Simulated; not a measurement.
Here is an unrelaxed guess for AlGa3Sb4.

```
CELL_PARAMETERS angstrom
4.06198 0.00000 0.00000
-2.03099 3.51778 0.00000
0.00000 0.00000 13.41226
ATOMIC_POSITIONS crystal
Al 0.33333 0.66667 0.50034
Ga 0.66667 0.33333 0.25034
Ga 0.66667 0.33333 0.75034
Ga 0.33333 0.66667 0.00034
Sb 0.66667 0.33333 0.43711
Sb 0.66667 0.33333 0.93711
Sb 0.33333 0.66667 0.18711
Sb 0.33333 0.66667 0.68711
```

Level of theory: DFT PBE, scalar-relativistic, plane waves, PAW. Plane waves to 420 eV, a k mesh through Γ of 6×6×2 on the computed 8-atom cell and Gaussian smearing (0.10 eV); no spin polarisation.

The zero of energy is the elements' standard structures at the same level; no fitted shifts are applied.

Problem. How far from equilibrium is it?

Solution. The pressure is 17.5 GPa (the mean over three directions, positive in compression), the largest force is 0.12 eV/Å, and the energy is +0.12 eV/atom against the elements. The shortest distance is 2.49 Å.

Problem. How much does it gain on relaxing, and where does it end?

Solution. Relaxing gains about 0.27 eV/atom (the start's value is from the coarse mesh, so the gain is rough) in 10 ionic steps and ends at −0.16 eV/atom on the finer mesh. The symmetry stays P3m1 (No. 156). The volume per atom grows by 25.3 %, from 24.0 to 30.0 Å³. The shortest distance goes from 2.49 Å (Al–Sb and Ga–Sb) to 2.69 Å (Al–Sb and Ga–Sb). Conventional cell: a = 4.382 Å, c = 14.442 Å. Around Al lie 4 Sb at 2.69–2.71 Å; Ga on its first site has 4 Sb at 2.69–2.70 Å; around Sb on its first site lie 3 Al at 2.69 Å and 1 Ga at 2.70 Å; 5 more sites not described.

The last run used a 12×12×4 mesh (in the run's order of axes) for its 8-atom cell and Gaussian smearing of 0.10 eV. Spin–orbit coupling, which can matter for Sb, is left out. The relaxation can't lower the symmetry of the start. Symmetry constrained the relaxation, so the result can be a saddle point.

Wall-clock times with 8 atoms in the input, where recorded: PBE single point, 8.3 s; PBE cell relaxation (2 runs), 64 s to 4.2 min each. They ran on one thread of Intel Xeon 6975P-C (Granite Rapids). Launch command: `dft run input.yaml --threads 1 --pin off --max-ram 2560MiB --backend cpu --events-out ev --progress --plain --runs-dir out`. Each time covers all that its run computed. The hosts were shared with other jobs. The program was a development build.
